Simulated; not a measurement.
All numbers below come from DFT PBE, scalar-relativistic, plane waves, PAW. All cells share a 420 eV cutoff and Γ-centred k meshes spaced about 0.3 Å⁻¹ or finer (0.25 for metals, 2π included). No spin polarisation.

All energies are static (0 K, no zero-point motion).

Two relaxed structures of Hf2Zr5B:

1.

```xyz
8
Lattice="3.2937 0.0000 0.0000 -1.6468 2.8524 0.0000 0.0000 0.0000 18.2352" Properties=species:S:1:pos:R:3 pbc="T T T"
Zr    1.6468    0.9508    4.0410
Zr    0.0000    1.9016    6.5578
Zr    0.0000    1.9016   14.1942
Zr    1.6468    0.9508   11.6774
Zr    0.0000    0.0000    9.1176
Hf    1.6468    0.9508   16.8997
Hf    0.0000    1.9016    1.3355
B     0.0000    0.0000    0.0000
```

2.

```xyz
8
Lattice="3.3123 0.0000 0.0000 -1.6561 2.8685 0.0000 0.0000 0.0000 18.1219" Properties=species:S:1:pos:R:3 pbc="T T T"
Zr    0.0000    0.0000   14.0565
Zr    1.6561    0.9562   16.7565
Zr    0.0000    1.9123    1.3654
Zr    0.0000    0.0000    4.0655
Zr    0.0000    0.0000    9.0610
Hf    1.6561    0.9562   11.5948
Hf    0.0000    1.9123    6.5271
B     0.0000    0.0000    0.0000
```

Problem. Which is lower in energy, and by how much?

Solution. Cell 2 is lower, by 16 meV/atom. Cell 1 has space group P-3m1 (No. 164), 21.4 Å³/atom and no gap on its mesh; cell 2 has space group P-3m1 (No. 164), 21.5 Å³/atom and no gap. Counting Hf or Zr atoms around B (for each partner element, those within 1.25 times its shortest distance or 1.15 times the sum of covalent radii, where it is the nearest in units of that sum or under 1.3), cell 1 and cell 2 both have B 6. Both come from trial cells of a structure search, whose lowest cell (P-3m1, 20.7 Å³/atom) lies 90 meV/atom below the lower of the two.

For metals, differences of a few meV/atom aren't resolved. These runs have no spin–orbit coupling, which can matter for Hf. Trial moments fell under 0.15 μB along the way in P-3m1; another start might hold them. With atoms moved at random, cell 2 came back. Cell 1 had no clear such test and can be a saddle point. Some candidate types were left out of the draw beforehand, so a known form may be missing.

Wall-clock times, where recorded: PBE single point (2 runs, 8 atoms), 9.4 to 9.6 s each; PBE cell relaxation (3 runs, 8 to 16 atoms), 53 s to 2.2 min each. They ran on one thread of Intel Xeon 6975P-C (Granite Rapids). Launch command: `dft run input.yaml --threads 1 --pin off --max-ram 2560MiB --backend cpu --events-out ev --progress --plain --runs-dir out`. Each time covers all that its run computed. The hosts were shared with other jobs. The program was a development build.
